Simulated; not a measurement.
# How the conductance of W/AlN/Mo changes with thickness

Aim: the conductance of W/AlN/Mo junctions as the barrier thickens. The lower electrode is W bcc(001), the upper one Mo bcc(001); the barrier is AlN zinc blende(001) (Al and Al faces). In the first transport cell, after relaxation, the nearest pair of electrode and barrier is W–Al at 2.82 Å, at a slant, at the lower face and Mo–Al at 2.78 Å, at a slant, at the upper one. All share a net of side 3.17 Å, which strains the lower electrode by +0.0 %, the upper one by +0.6 % and the barrier by +1.9 %, against typed lattice constants near PBE's. The first steps treat the bulk electrodes alone.

Program: an electronic-structure code. Level of theory: PBE DFT, plane waves, PAW files, in the first sound run; inputs show where later runs differ. Results are calculated unless marked as measured.

## Step 1: Set-up

It takes space group Im-3m (No. 229, cubic). The conventional cell has a = 3.170 Å, b = 3.170 Å, c = 3.170 Å, α = 90.00°, β = 90.00°, γ = 90.00°. Nearest to W lie 8 W at 2.75 Å.

## Step 2: The strained electrode, electrode W bcc(001)

The electrode is held to the junction's net and relaxed along the normal; its spacing is used for the ideal lead layers.

input.yaml reads:

```yaml
crystal:
  lattice:
    - [3.17, 0.0, 0.0]
    - [0.0, 3.17, 0.0]
    - [0.0, 0.0, 3.17]
  atoms:
    - { symbol: W, position: [0.0, 0.0, 0.0] }
    - { symbol: W, position: [0.5, 0.5, 0.5] }
kpoints:
  mp_grid: { grid: [10, 10, 10] }
scf:
  occupations: { method: fermi_dirac, width: 0.1 }
  max_iter: 150
hamiltonian:
  xc: pbe
relax:
  f_tol: 0.01
  max_steps: 40
  cell: { fix: [a, b, angles] }
```

Started as:

```console
$ dft run input.yaml --threads 4 --pin off --max-ram 12288MiB --backend cpu --events-out ev --progress --plain --runs-dir out
```

Numbers of over 12 decimals in the logs are rounded to 6 here.

Output:

```text
Warning: crystal.symmetry: narrowed to the stabiliser of the fixed cell quantities (relax.cell.fix) — unitary ops 96 → 32. The narrowing is safe, since a smaller group never makes results wrong: the run goes on under it, on as many k-points as the starting group would need, or more. Excluded: 64 operations that would move a fixed cell quantity at a test strain (relax.cell.fix fixes a, b, alpha, beta, gamma). The cell can leave their symmetry as it relaxes.
Engine: dft, aarch64-unknown-linux-gnu
Pseudopotentials: kind: paw
Pseudopotential: W, paw, valence charge 14, recommended cutoff 420 eV (normal), W.paw
Functional definition: PBE
  parameter kappa = 0.804
  parameter beta = 0.066725
  exchange = pbe_x(kappa = kappa, mu = beta*pi^2/3)
  correlation = pbe_c(beta = beta)
Crystal: 2 atoms, lattice volume = 31.855 Å³
Basis set: ecut = 420 eV, 619 PW (Γ), exchange–correlation on 48×48×48 points (8 copies of the dense FFT grid, shifted against one another)
Bands: 18, of which v1, the nominal top of the filled ones, is band 14 counted from 1 (13 counted from 0)
Symmetry: 32 space group operations
k-points: 126 of 1000
Non-local potential: W, projectors of the file, l = 0: 3, l = 1: 2, l = 2: 2, l = 3: 1
PAW form: soft (Blöchl's): semilocal exchange-correlation on the pseudo side does not see the compensation charge
PAW one-centre angular grid: W, 590 points (default); XC on 64 Gauss nodes
Initial density: superposition of atomic densities (neutral atoms: chi_scale 0, normalization atom), corrected by the library's trained network
Initial wavefunctions: pseudopotential atomic-orbital guess
Functional: x = pbe(κ = 0.804, μ = 0.219515), c = pbe(β = 0.066725)
SCF iter   1: F=—  HF=-20769.658189 eV  |F-HF|=—  |Δ(HF+E_count)|=         —  Δρ=1.65e-3  dr2=3.03e-4  ethr=1.77e-3  ⟨swp⟩=5.0  Hψ=9307  notcnv=0
preconditioner: auto → none  [metal: Δε(μ)=0.165 eV  Ē_g=5.609 eV  σ=0.100 eV  W_gap=0.38  n_scr=6 (ndim 8)  ℏωp=22.8 eV  f_vac=0.000  D(μ)=0.81/eV (n_scr^D=6)  sad-step TF]
SCF iter   2: F=—  HF=-20769.659035 eV  |F-HF|=—  |Δ(HF+E_count)|=   8.46e-4  Δρ=1.01e-3  dr2=1.26e-4  ethr=1.08e-6  ⟨swp⟩=2.4  Hψ=5081  notcnv=0
SCF iter   3: F=—  HF=-20769.659093 eV  |F-HF|=—  |Δ(HF+E_count)|=   5.81e-5  Δρ=2.69e-4  dr2=1.21e-5  ethr=4.48e-7  ⟨swp⟩=2.0  Hψ=3899  notcnv=0
SCF iter   4: F=—  HF=-20769.659083 eV  |F-HF|=—  |Δ(HF+E_count)|=   1.02e-5  Δρ=1.07e-4  dr2=1.50e-6  ethr=4.31e-8  ⟨swp⟩=3.0  Hψ=4141  notcnv=0
iter 5 did not close the SCF: its close was put off for the readings that it lacked (scf_convergence_deferred on its scf_iter line)
SCF iter   5: F=-20769.659082 eV  HF=-20769.659082 eV  |F-HF|=1.30e-9  |Δ(HF+E_count)|=   4.22e-7  Δρ=5.40e-6  dr2=4.92e-9  ethr=5.37e-9  ⟨swp⟩=2.1  Hψ=3786  notcnv=0
SCF iter   6: F=-20769.659082 eV  HF=-20769.659082 eV  |F-HF|=2.55e-10  |Δ(HF+E_count)|=  1.56e-10  Δρ=1.63e-6  dr2=3.26e-10  ethr=1.76e-11  ⟨swp⟩=1.7  Hψ=6970  notcnv=0
SCF 1 converged in 6 iterations: F = -20769.659082 eV  dr2 = 3.26e-10
  greatest PAW one-centre occupation: 1.000 electrons in one spin orbital (limit 2), on the W atom at site 1 (counted from 0), in its partial waves of l = 0
relax step   1: F+E_penalty+E_count = -20769.65908245 eV  Δ(F+E_penalty+E_count) = +0.000e0 eV  max|allowed force component| = 8.875e-30 eV/Å  Δτ_max = 0.0000 Å  P = +4.091 GPa  Ω = 31.855 Å³  fix = [a, b, alpha, beta, gamma]  reactions: a +4.091, b +4.091 GPa  (6 SCF iters, dr2 threshold 1.00e-7 eV, accepted)
Crystal: 2 atoms, lattice volume = 32.844 Å³
Basis set: ecut = 420 eV, 643 PW (Γ), exchange–correlation on 48×48×48 points (8 copies of the dense FFT grid, shifted against one another)
Initial density: handed on by an earlier stage of this run
Initial wavefunctions: those handed on with the density
iter 1 solved again at ethr=4.33e-6 eV; its pass at ethr=3.10e-3 eV (dr2=1.21e-3 eV) is discarded
SCF iter   1: F=—  HF=-20769.634556 eV  |F-HF|=—  |Δ(HF+E_count)|=         —  Δρ=3.27e-3  dr2=1.28e-3  ethr=4.33e-6  ⟨swp⟩=2.6  Hψ=14407  notcnv=0
preconditioner: auto → none  [metal: Δε(μ)=0.021 eV  Ē_g=5.422 eV  σ=0.100 eV  W_gap=0.05  n_scr=6 (ndim 8)  ℏωp=22.4 eV  f_vac=0.000  D(μ)=0.90/eV (n_scr^D=6)]
SCF iter   2: F=—  HF=-20769.634516 eV  |F-HF|=—  |Δ(HF+E_count)|=   3.99e-5  Δρ=1.55e-3  dr2=2.61e-4  ethr=4.33e-6  ⟨swp⟩=1.0  Hψ=2270  notcnv=0
SCF iter   3: F=—  HF=-20769.634553 eV  |F-HF|=—  |Δ(HF+E_count)|=   3.77e-5  Δρ=1.40e-4  dr2=2.20e-6  ethr=9.33e-7  ⟨swp⟩=1.0  Hψ=2270  notcnv=0
SCF iter   4: F=—  HF=-20769.634553 eV  |F-HF|=—  |Δ(HF+E_count)|=   5.63e-7  Δρ=1.26e-5  dr2=3.06e-8  ethr=7.87e-9  ⟨swp⟩=2.7  Hψ=3701  notcnv=0
iter 5 did not close the SCF: its close was put off for the readings that it lacked (scf_convergence_deferred on its scf_iter line)
SCF iter   5: F=-20769.634553 eV  HF=-20769.634553 eV  |F-HF|=7.02e-10  |Δ(HF+E_count)|=   8.73e-9  Δρ=4.30e-6  dr2=1.39e-9  ethr=1.09e-10  ⟨swp⟩=2.0  Hψ=3825  notcnv=0
SCF iter   6: F=-20769.634553 eV  HF=-20769.634553 eV  |F-HF|=1.82e-11  |Δ(HF+E_count)|=  7.46e-10  Δρ=5.54e-7  dr2=2.42e-11  ethr=4.98e-12  ⟨swp⟩=1.1  Hψ=5207  notcnv=0
SCF 2 converged in 6 iterations: F = -20769.634553 eV  dr2 = 2.42e-11
relax step   2: F+E_penalty+E_count = -20769.63455280 eV  Δ(F+E_penalty+E_count) = +2.453e-2 eV  max|allowed force component| = 1.578e-30 eV/Å  Δτ_max = 0.0000 Å  P = -4.963 GPa  Ω = 32.844 Å³  energy of the carried Pulay correction = -4.625e-4 eV  fix = [a, b, alpha, beta, gamma]  (6 SCF iters, dr2 threshold 2.00e-7 eV, rejected (line search))
Crystal: 2 atoms, lattice volume = 32.119 Å³
iter 1 solved again at ethr=2.24e-6 eV; its pass at ethr=3.10e-3 eV (dr2=6.28e-4 eV) is discarded
SCF iter   1: F=—  HF=-20769.661980 eV  |F-HF|=—  |Δ(HF+E_count)|=         —  Δρ=2.39e-3  dr2=6.54e-4  ethr=2.24e-6  ⟨swp⟩=2.5  Hψ=14236  notcnv=0
preconditioner: auto → none  [metal: Δε(μ)=0.132 eV  Ē_g=5.560 eV  σ=0.100 eV  W_gap=0.31  n_scr=6 (ndim 8)  ℏωp=22.7 eV  f_vac=0.000  D(μ)=0.81/eV (n_scr^D=6)]
SCF iter   2: F=—  HF=-20769.661961 eV  |F-HF|=—  |Δ(HF+E_count)|=   1.88e-5  Δρ=1.14e-3  dr2=1.35e-4  ethr=2.24e-6  ⟨swp⟩=1.0  Hψ=2270  notcnv=0
SCF iter   3: F=—  HF=-20769.661980 eV  |F-HF|=—  |Δ(HF+E_count)|=   1.92e-5  Δρ=9.92e-5  dr2=1.05e-6  ethr=4.80e-7  ⟨swp⟩=1.0  Hψ=2270  notcnv=0
SCF iter   4: F=—  HF=-20769.661979 eV  |F-HF|=—  |Δ(HF+E_count)|=   1.59e-6  Δρ=9.46e-6  dr2=1.46e-8  ethr=3.74e-9  ⟨swp⟩=2.6  Hψ=3736  notcnv=0
SCF iter   5: F=—  HF=-20769.661979 eV  |F-HF|=—  |Δ(HF+E_count)|=   3.00e-9  Δρ=3.26e-6  dr2=7.42e-10  ethr=5.21e-11  ⟨swp⟩=2.0  Hψ=3839  notcnv=0
SCF iter   6: F=-20769.661979 eV  HF=-20769.661979 eV  |F-HF|=7.28e-12  |Δ(HF+E_count)|=  4.40e-10  Δρ=3.38e-7  dr2=8.27e-12  ethr=1.00e-12  ⟨swp⟩=5.0  Hψ=10901  notcnv=0
SCF 3 converged in 6 iterations: F = -20769.661979 eV  dr2 = 8.27e-12
relax step   3: F+E_penalty+E_count = -20769.66197866 eV  Δ(F+E_penalty+E_count) = -2.896e-3 eV  max|allowed force component| = 1.972e-31 eV/Å  Δτ_max = 0.0000 Å  P = +1.497 GPa  Ω = 32.119 Å³  energy of the carried Pulay correction = -1.248e-4 eV  fix = [a, b, alpha, beta, gamma]  reactions: a +2.435, b +2.435 GPa  (6 SCF iters, accepted)
[...]
relax step   4: F+E_penalty+E_count = -20769.66201674 eV  Δ(F+E_penalty+E_count) = -3.808e-5 eV  max|allowed force component| = 3.796e-30 eV/Å  Δτ_max = 0.0000 Å  P = +1.718 GPa  Ω = 32.096 Å³  energy of the carried Pulay correction = -1.140e-4 eV  fix = [a, b, alpha, beta, gamma]  reactions: a +2.577, b +2.577 GPa  (6 SCF iters, dr2 threshold 2.00e-7 eV, accepted)
Initial wavefunctions: pseudopotential atomic-orbital guess (no wavefunctions were taken with the density)
iter 1 solved again at ethr=1.40e-8 eV; its pass at ethr=3.10e-3 eV (dr2=3.92e-6 eV) is discarded
SCF iter   1: F=—  HF=-20769.662138 eV  |F-HF|=—  |Δ(HF+E_count)|=         —  Δρ=2.64e-5  dr2=3.15e-8  ethr=1.40e-8  ⟨swp⟩=3.8  Hψ=16789  notcnv=0
SCF iter   2: F=—  HF=-20769.662135 eV  |F-HF|=—  |Δ(HF+E_count)|=   3.38e-6  Δρ=1.30e-5  dr2=6.95e-9  ethr=1.12e-10  ⟨swp⟩=2.9  Hψ=4211  notcnv=0
SCF iter   3: F=—  HF=-20769.662135 eV  |F-HF|=—  |Δ(HF+E_count)|=   4.70e-9  Δρ=8.39e-7  dr2=7.43e-11  ethr=2.48e-11  ⟨swp⟩=2.9  Hψ=4159  notcnv=0
iter 4 did not close the SCF: its close was put off for the readings that it lacked (scf_convergence_deferred on its scf_iter line)
SCF iter   4: F=-20769.662135 eV  HF=-20769.662135 eV  |F-HF|=3.64e-12  |Δ(HF+E_count)|=  3.64e-11  Δρ=1.92e-7  dr2=3.08e-12  ethr=1.00e-12  ⟨swp⟩=1.5  Hψ=2777  notcnv=0
iter 5 did not close the SCF: its close was put off for the readings that it lacked (scf_convergence_deferred on its scf_iter line)
SCF iter   5: F=-20769.662135 eV  HF=-20769.662135 eV  |F-HF|=3.64e-12  |Δ(HF+E_count)|=  3.64e-12  Δρ=2.84e-8  dr2=9.25e-14  ethr=1.00e-12  ⟨swp⟩=1.0  Hψ=2268  notcnv=0
iter 6 did not close the SCF: its close was put off for the readings that it lacked (scf_convergence_deferred on its scf_iter line)
SCF iter   6: F=-20769.662135 eV  HF=-20769.662135 eV  |F-HF|=7.28e-12  |Δ(HF+E_count)|=  3.64e-12  Δρ=3.89e-9  dr2=1.45e-15  ethr=1.00e-12  ⟨swp⟩=1.0  Hψ=2268  notcnv=0
iter 7 did not close the SCF: its close was put off for the readings that it lacked (scf_convergence_deferred on its scf_iter line)
SCF iter   7: F=-20769.662135 eV  HF=-20769.662135 eV  |F-HF|=1.09e-11  |Δ(HF+E_count)|=  1.09e-11  Δρ=5.91e-10  dr2=1.16e-16  ethr=1.00e-12  ⟨swp⟩=1.0  Hψ=2268  notcnv=0
SCF iter   8: F=-20769.662135 eV  HF=-20769.662135 eV  |F-HF|=3.64e-12  |Δ(HF+E_count)|=  1.82e-11  Δρ=8.17e-11  dr2=1.59e-18  ethr=1.00e-12  ⟨swp⟩=2.2  Hψ=5729  notcnv=0
SCF 5 converged in 8 iterations: F = -20769.662135 eV  dr2 = 1.59e-18
relax step   5: F+E_penalty+E_count = -20769.66213493 eV  Δ(F+E_penalty+E_count) = -1.182e-4 eV  max|allowed force component| = 1.578e-30 eV/Å  Δτ_max = 0.0000 Å  P = +1.717 GPa  Ω = 32.096 Å³  fix = [a, b, alpha, beta, gamma]  reactions: a +2.576, b +2.576 GPa  stress off target by 3.58e-4 GPa on what of the cell is left free  SCF on the basis re-selected at this cell (its energy is not comparable with the rows above)  (8 SCF iters)
basis re-selected at this cell: Δ(F+E_penalty+E_count) = -1.182e-4 eV, ΔP = -0.001 GPa vs the last step (what re-selecting the basis moved, of the pressure what is left beyond the Pulay correction that the steps carried, after the strain that the cell walked since its last selection, with what the two solves' SCF thresholds leave and, on support functions, any second-order correction that the steps lacked; it is no m [...]
SCF converged after 8 iterations
Free energy (F): -20769.662135 eV
Harris-Foulkes:  -20769.662135 eV  (|F-HF|=3.64e-12)
Internal energy: -20769.634300 eV  (E = F + TS)
E sigma→0 (E₀):  -20769.648217 eV
Entropy (-TS):   -0.027835 eV (-13.917 meV/atom)
Fermi energy:    22.295164 eV
--- Per-component energies (eV) ---
  E_band       = -171.309411
  E_kinetic    = 899.528471
  E_local      = -1214.069933  (includes V_loc(G=0)·N_el)
  E_nonlocal   = 0.543098
  E_hartree    = 434.996127
  E_xc         = -533.852014
  E_vxc        = -477.538395  (∫ρ·V_xc dr)
  E_paw        = -17124.812304  (= ΣΔE_a)
  E_vpaw       = -249.764784  (= ΣTr[D̂ρ^β])
  E_aug_tail   = -0.000123  (compensation charges beyond the density's cutoff)
  E_ewald      = -3231.967623
  E_smearing   = -0.027835  (= −TS)
  E_closure    = 0.000000  (closes the sum)
  Σ components = -20769.662135   (vs F -20769.662135, Δ=0.00e0)
--- Forces (eV/Å), atoms counted from 1 ---
  atom   1  W      0.00000000     0.00000000     0.00000000
  atom   2  W      0.00000000     0.00000000    -0.00000000
  max |Σ_I F_I| component: 1.38e-29 eV/Å
--- Stress (GPa, compression-positive) ---
        2.575542       0.000000       0.000000
        0.000000       2.575542       0.000000
        0.000000       0.000000      -0.000358
  P = ⅓ Tr σ = 1.7169 GPa (17.169 kbar)
--- Relaxed structure (4 steps of the walk, 3 accepted, 1 SCFs on fresh bases) ---
  F+E_penalty+E_count = -20769.66213493 eV   max|allowed force component| = 1.578e-30 eV/Å   (the final SCF, on the basis selected at the relaxed cell)
  cell:  # Å, volume = 32.0960 Å³
    - [3.17, 0, 0.0]
    - [0, 3.17, 0.0]
    - [0.0, 0.0, 3.193983]
  atoms:
    - { symbol: W, position: [0.0, 0.0, 0.0] }
    - { symbol: W, position: [0.5, 0.5, 0.500000] }
```

The job ended after 4.7 s (4 threads of Arm Neoverse V1, shared host; peak memory 0.35 GiB).

The steps of the relaxation:

| step | energy less that of the first step (eV) | largest force component (eV/Å) | pressure (GPa) | volume (Å³) |
| --- | --- | --- | --- | --- |
| 1 | 0.0000 | 0.0000 | 4.09 | 31.86 |
| 2 | 0.0245 | 0.0000 | -4.96 | 32.84 |
| 3 | -0.0029 | 0.0000 | 1.50 | 32.12 |
| 4 | -0.0029 | 0.0000 | 1.72 | 32.10 |
| 5* | -0.0031 | 0.0000 | 1.72 | 32.10 |

Relaxation steps marked * repeat the geometry before them on a plane-wave basis chosen anew for their cell, so energy and pressure can jump there. Relaxation step 2 was tried and not accepted.

| cell as run | before | after | change |
| --- | --- | --- | --- |
| a (Å) | 3.170 | 3.170 | +0.0 % |
| b (Å) | 3.170 | 3.170 | +0.0 % |
| c (Å) | 3.170 | 3.194 | +0.8 % |
| volume (Å³/atom) | 15.93 | 16.05 | +0.8 % |

The relaxed structure:

```cif
data_structure
_symmetry_space_group_name_H-M 'P 1'
_symmetry_Int_Tables_number 1
_cell_length_a 3.1700
_cell_length_b 3.1700
_cell_length_c 3.1940
_cell_angle_alpha 90.000
_cell_angle_beta 90.000
_cell_angle_gamma 90.000
_cell_volume 32.10
loop_
_atom_site_label
_atom_site_type_symbol
_atom_site_fract_x
_atom_site_fract_y
_atom_site_fract_z
_atom_site_occupancy
W1 W 0.00000 0.00000 0.00000 1
W2 W 0.50000 0.50000 0.50000 1
```

Numbers from this step:

```
free energy  : -20769.6621 eV
Fermi energy : 22.30 eV
pressure     : 1.717 GPa
```

The cell grew by 0.8 % in volume.

[end of part 1 of 7]

[Logs are printed without paths, hosts, clocks, repeated set-up lines and the standing remarks that a program may print on its own settings, such as how far it seeks lower states.]

[Hosts, paths, dates, database ids (printed as entryN), source tags and the programs' standing remarks are cut or masked in the printed files.]
